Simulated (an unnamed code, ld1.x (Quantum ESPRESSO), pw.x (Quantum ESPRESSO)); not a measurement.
## Equation-of-state test of one ultrasoft potential (silver (Ag))

- Element: silver
- Generator: ld1.x (Quantum ESPRESSO) 7.5
- Type: ultrasoft
- Functional: PBE
- Relativity: scalar-relativistic
- Frozen core: [Ar] 3d10
- Valence charge: 19
- Reference configuration: 4s2 4p6 4d10 5s1 5p0
- Partial waves: 4s (bound): rcut 1.20, rcutus 1.25 bohr; 5s (bound): rcut 1.20, rcutus 1.25 bohr; 4p (bound): rcut 1.85, rcutus 2.05 bohr; 5p (bound, empty): rcut 1.85, rcutus 2.05 bohr; 4d (bound): rcut 1.00, rcutus 1.25 bohr; 4d channel at 0.05 Ry: rcut 1.00, rcutus 1.25 bohr
- Local potential: all-electron potential smoothed inside 1.95 bohr (lloc = -2)
- Core correction: none
- Augmentation charge: PSQ, inside the norm-conserving radii

Crystal test: bcc Ag in pw.x 7.5, no spin, 14³ k-points, Fermi–Dirac smearing 0.01 Ry, cutoffs 145/900 Ry. The reference is all-electron LAPW (unnamed code) with the same functional, mesh and smearing; V0 and B0 come from Birch–Murnaghan fits to the pressures at five volumes. Errors are pseudo minus all-electron; Δ is the rms difference of the E(V) curves that follow from these fits, minima aligned, over ±6 % about the mean V0. Mesh and smearing are coarse, so the numbers serve the comparison and aren't converged zero-temperature values; the lattice is a test structure that the element need not adopt.

```json
{"V (Å³/atom)": "17.054", "P all-electron (GPa)": "5.55", "P pseudo (GPa)": "6.24"}
{"V (Å³/atom)": "17.503", "P all-electron (GPa)": "2.69", "P pseudo (GPa)": "3.30"}
{"V (Å³/atom)": "17.952", "P all-electron (GPa)": "0.27", "P pseudo (GPa)": "0.79"}
{"V (Å³/atom)": "18.401", "P all-electron (GPa)": "-1.78", "P pseudo (GPa)": "-1.34"}
{"V (Å³/atom)": "18.850", "P all-electron (GPa)": "-3.51", "P pseudo (GPa)": "-3.14"}
```

All-electron: a0 = 3.302 Å (V0 = 18.01 Å³/atom), B0 = 87.5 GPa.

Pseudopotential: mean pressure error (GPa): +0.53; a0 (Å): 3.309; a0 error (%): +0.19; B0 error (%): +0.3; Δ (meV/atom): 2.0. Atomic configuration tests: 1 of 7 tests not solved or not reliable.

Q: At the middle volume, how do free energy and pressure move when the wave cutoff is lowered (ecutrho held at 900 Ry)?

A:

```
cutoff (Ry)  shift of F (meV/atom)  shift of P (GPa)
         65                 +164.6            -10.21
         87                  +65.5             -0.85
        116                   +5.4             -0.48
```

The run at the middle volume (104 k-points, 9 iterations) took about 1.7 min on one core of a shared host (Neoverse-V2, 96 threads, 742 GiB, load 66).
